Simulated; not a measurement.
**Energy ranking of Si₃C structures**

Level of theory: DFT PBE, scalar-relativistic, plane waves, PAW. Settings: cutoff 420 eV, Γ-centred meshes spaced at most about 0.3 Å⁻¹, and about 0.25 Å⁻¹ or finer for metals (2π included), Gaussian smearing. No spin polarisation.

The zero of energy is the elements' standard structures at the same level; no fitted shifts are applied.

Temperature and zero-point effects are left out. Larger cells and other orderings weren't all tried, so the list isn't exhaustive. For metals, differences of a few meV/atom aren't resolved. The reference form of C is held partly by dispersion forces, which this level lacks.

Invented guesses were relaxed alike, and ends that match in structure were merged. ΔE counts from the first row. Coordination counts Si atoms around C (those within 1.25 times the shortest such distance or 1.15 times the sum of covalent radii; a plus sign parts nearer from farther groups; the shortest distance is added where it is long for a bond). The ends were matched against large subsets of the Crystallography Open Database and the Materials Project, so a missing match doesn't prove that a structure is unreported.

| # | reached from | type and space group | atoms | Å³/atom | coordination | ΔE (meV/atom) | gap on mesh (eV) | in databases |
| --- | --- | --- | --- | --- | --- | --- | --- | --- |
| 1 | ErAu3 type (Pmmn) | Pmmn (No. 59) | 8 | 15.0 | C 4 | 0 | 0.00 | no match |
| 2 | a relaxed cell, shaken at random and relaxed again | Pmmm (No. 47) | 8 | 12.8 | C 4 | 323 | 0.00 | no match |
| 3 | TmCd3 type (Cmcm) | Cmcm (No. 63) | 8 | 15.3 | C 2 | 405 | 0.00 | no match |
| 4 | Sn3Pb type (Pmmm) | Pmmm (No. 47) | 4 | 12.9 | C 4 | 494 | 0.00 | no match |
| 5 | KSn3 type (P6_3/mmc) | P6_3/mmc (No. 194) | 8 | 12.7 | C 6 | 502 | 0.00 | no match |
| 6 | Si and C ordered on hcp sites | P-6m2 (No. 187) | 4 | 12.0 | C 6 | 532 | 0.00 | no match |
| 7 | YH3 type (P6_3/mmc) | P6_3/mmc (No. 194) | 8 | 14.4 | C 2+3 | 564 | 0.00 | no match |
| 8 | Si/C ordered on a cell of Si | P6/mmm (No. 191) | 4 | 12.8 | C 2 | 817 | 0.00 | no match |
| 9 | Si and C ordered on fcc sites | P4/mmm (No. 123) | 4 | 11.6 | C 8 from 2.3 Å | 936 | 0.00 | no match |
| 10 | random cell | P6/mmm (No. 191) | 4 | 12.7 | C 6 from 2.5 Å | 1041 | 0.00 | no match |
| 11 | CdPt3 type (Cmmm), changed on relaxing | P4/mmm (No. 123) | 4 | 12.1 | C 8+4 from 2.5 Å | 1184 | 0.00 | no match |
| 12 | YbH3 type (Fm-3m) | BiF3 (D0_3), Fm-3m (No. 225) | 4 | 12.4 | C 8+6 from 2.5 Å | 1234 | 0.00 | no match |
| 13 | Cu3Au (L1_2) type (Pm-3m) | Cu3Au (L1_2), Pm-3m (No. 221) | 4 | 12.4 | C 12 from 2.6 Å | 1251 | 0.00 | no match |

The lowest: Space group Pmmn (No. 59), orthorhombic, a = 3.428 Å, b = 7.040 Å, c = 4.971 Å. Around Si on a site of symmetry m lie 1 C at 1.91 Å and 3 Si at 2.30–2.37 Å; Si on a site of symmetry mm2 is surrounded by 2 C at 2.00 Å and 2 Si at 2.37 Å; C has 4 Si at 1.91–2.00 Å. Its energy over the elements is +0.18 eV/atom. The separate elements lie lower, so it is unstable against them. An observed structure of this formula, if there is one, may be missing.

```cif
data_structure
_symmetry_space_group_name_H-M 'P 1'
_symmetry_Int_Tables_number 1
_cell_length_a 3.4284
_cell_length_b 7.0399
_cell_length_c 4.9709
_cell_angle_alpha 90.000
_cell_angle_beta 90.000
_cell_angle_gamma 90.000
_cell_volume 119.98
loop_
_atom_site_label
_atom_site_type_symbol
_atom_site_fract_x
_atom_site_fract_y
_atom_site_fract_z
_atom_site_occupancy
Si1 Si 0.50000 0.73331 0.15224 1
Si2 Si 0.50000 0.26669 0.15224 1
Si3 Si 0.00000 0.76669 0.84776 1
Si4 Si 0.00000 0.23331 0.84776 1
Si5 Si 0.00000 0.50000 0.55837 1
Si6 Si 0.50000 0.00000 0.44163 1
C1 C 0.50000 0.50000 0.34937 1
C2 C 0.00000 0.00000 0.65063 1
```

The second: Space group Pmmm (No. 47), orthorhombic, a = 2.865 Å, b = 5.101 Å, c = 7.017 Å. Si on a site of symmetry m is surrounded by 2 C at 2.02 Å, 1 Si at 2.38 Å and 4 Si at 2.60–2.72 Å; around Si on a site of symmetry m2m lie 1 Si at 2.47 Å, 5 Si at 2.63–2.64 Å and 2 Si at 2.86 Å; C is surrounded by 1 C at 1.57 Å and 4 Si at 2.02 Å. Counting Si atoms around C, the first and the second both have C 4. The first holds Si–Si nets (shortest 2.30 Å); the second holds Si–Si units of three or more atoms (shortest 2.38 Å) and C–C pairs (shortest 1.57 Å). Shaken at random and relaxed again, row 4 falls into row 2, 170 meV/atom lower, so it is a saddle point or a shallow minimum. Shaken at random and relaxed again, row 8 came back. Cells without such a test can be saddle points.

```
Si C
1.0
     2.86491    0.00000    0.00000
     0.00000    5.10141    0.00000
     0.00000    0.00000    7.01714
Si C
6 2
Direct
  0.00000 0.26675 0.68494
  0.00000 0.73325 0.68494
  0.50000 0.24258 0.00000
  0.50000 0.75742 0.00000
  0.00000 0.73325 0.31506
  0.00000 0.26675 0.31506
  0.50000 0.84615 0.50000
  0.50000 0.15385 0.50000
```

Some types were kept out of the candidates beforehand, so the set may lack a known form.
